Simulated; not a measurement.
Input

```yaml
crystal:
  lattice:
    - [0.0, 2.4532964697, 2.4532964697]
    - [2.4532964697, 0.0, 2.4532964697]
    - [2.4532964697, 2.4532964697, 0.0]
  atoms:
    - { symbol: "Y", position: [0.0, 0.0, 0.0] }
hamiltonian:
  xc: lda
  pseudopotentials:
    kind: paw
    paw:
      "Y": "pseudopotentials/Y.paw"
basis:
  ecutwfc: 420
  fft_grid_basis: typed
kpoints:
  mp_grid: { grid: [18, 18, 18], shift: [0, 0, 0] }
magnetization:
  spin_polarized: false
scf:
  occupations: { method: fermi_dirac, width: 0.1 }
```

and its output:

```
Warning: the record states the generating functional pbe (its physics header spells it `PBE`), which answers neither for hamiltonian.xc's functional nor for the lda family's — results may be inconsistent (PPs are generated against a specific XC)
Engine: dft, x86_64-unknown-linux-gnu
Pseudopotentials: kind: paw
Pseudopotential: Y, paw, valence charge 11, recommended cutoff 420 eV (normal) 
Functional definition: SPW92
  exchange = slater_x
  correlation = pw_c
Crystal: 1 atoms, lattice volume = 29.531 Å³
Basis set: ecut = 420 eV, 561 PW (Γ)
Bands: 10, of which v1, the nominal top of the filled ones, is band 6 counted from 1 (5 counted from 0)
Symmetry: 48 space group operations
Space group: Fm-3m (ITA 225), of the structure as read, at distance tolerance 3.1e-5 Å
k-points: 195 of 5832
Non-local potential: Y, projectors of the file, l = 0: 3, l = 1: 2, l = 2: 2, l = 3: 1
PAW form: soft (Blöchl's): semilocal exchange-correlation on the pseudo side does not see the compensation charge
PAW frozen core: Y, regenerated for the run's functional, and the local potential with it (the file was generated under x = pbe(κ = 0.804, μ = 0.2195149727645171), c = pbe(β = 0.06672455060314922))
PAW one-centre angular grid: Y, 590 points (default); XC on 64 Gauss nodes
Initial density: superposition of atomic densities (neutral atoms: chi_scale 0, normalization atom), corrected by the library's trained network
Initial wavefunctions: pseudopotential atomic-orbital guess
Functional: x = slater, c = lda
SCF iter   1: F=—  HF=-3745.572259 eV  |F-HF|=—  |Δ(HF+E_count)|=         —  Δρ=5.29e-3  dr2=3.82e-3  ethr=1.77e-3  ⟨swp⟩=5.0  Hψ=11072  notcnv=0
SCF iter   2: F=—  HF=-3745.571697 eV  |F-HF|=—  |Δ(HF+E_count)|=   5.62e-4  Δρ=2.95e-3  dr2=1.50e-3  ethr=3.48e-5  ⟨swp⟩=1.1  Hψ=3565  notcnv=0
SCF iter   3: F=—  HF=-3745.571450 eV  |F-HF|=—  |Δ(HF+E_count)|=   2.47e-4  Δρ=3.95e-4  dr2=3.19e-5  ethr=1.37e-5  ⟨swp⟩=2.5  Hψ=3091  notcnv=0
SCF iter   4: F=—  HF=-3745.571441 eV  |F-HF|=—  |Δ(HF+E_count)|=   8.43e-6  Δρ=1.17e-4  dr2=4.38e-6  ethr=2.90e-7  ⟨swp⟩=2.0  Hψ=3039  notcnv=0
SCF iter   5: F=—  HF=-3745.571439 eV  |F-HF|=—  |Δ(HF+E_count)|=   1.92e-6  Δρ=2.67e-5  dr2=2.01e-7  ethr=3.99e-8  ⟨swp⟩=2.6  Hψ=3033  notcnv=0
SCF iter   6: F=-3745.571439 eV  HF=-3745.571439 eV  |F-HF|=1.91e-9  |Δ(HF+E_count)|=   9.51e-8  Δρ=2.92e-6  dr2=2.36e-9  ethr=9.09e-10  ⟨swp⟩=2.0  Hψ=3798  notcnv=0
SCF 1 converged in 6 iterations: F = -3745.571439 eV  dr2 = 2.36e-9
SCF converged after 6 iterations
Free energy (F): -3745.571439 eV
Harris-Foulkes:  -3745.571439 eV  (|F-HF|=1.91e-9)
Internal energy: -3745.525411 eV  (E = F + TS)
E sigma→0 (E₀):  -3745.548425 eV
Entropy (-TS):   -0.046028 eV (-46.028 meV/atom)
Fermi energy:    10.377227 eV
--- Per-component energies (eV) ---
  E_band       = -108.073651
  E_kinetic    = 306.718768
  E_local      = -579.637943  (includes V_loc(G=0)·N_el)
  E_nonlocal   = 54.563654
  E_hartree    = 182.922196
  E_xc         = -171.853762
  E_vxc        = -198.736889  (∫ρ·V_xc dr)
  E_paw        = -2724.513526  (= ΣΔE_a)
  E_vpaw       = -56.824458  (= ΣTr[D̂ρ^β])
  E_aug_tail   = 0.000001  (compensation charges beyond the density's cutoff)
  E_ewald      = -814.054386
  E_core_change = 0.329586  (= ΣΔE_core)
  E_smearing   = -0.046028  (= −TS)
  E_closure    = 0.000000  (closes the sum)
  Σ components = -3745.571439   (vs F -3745.571439, Δ=0.00e0)
```

Run time: the run behind this took 0.96 s (wall time) on 2 threads (processor not recorded). The program was a development build.
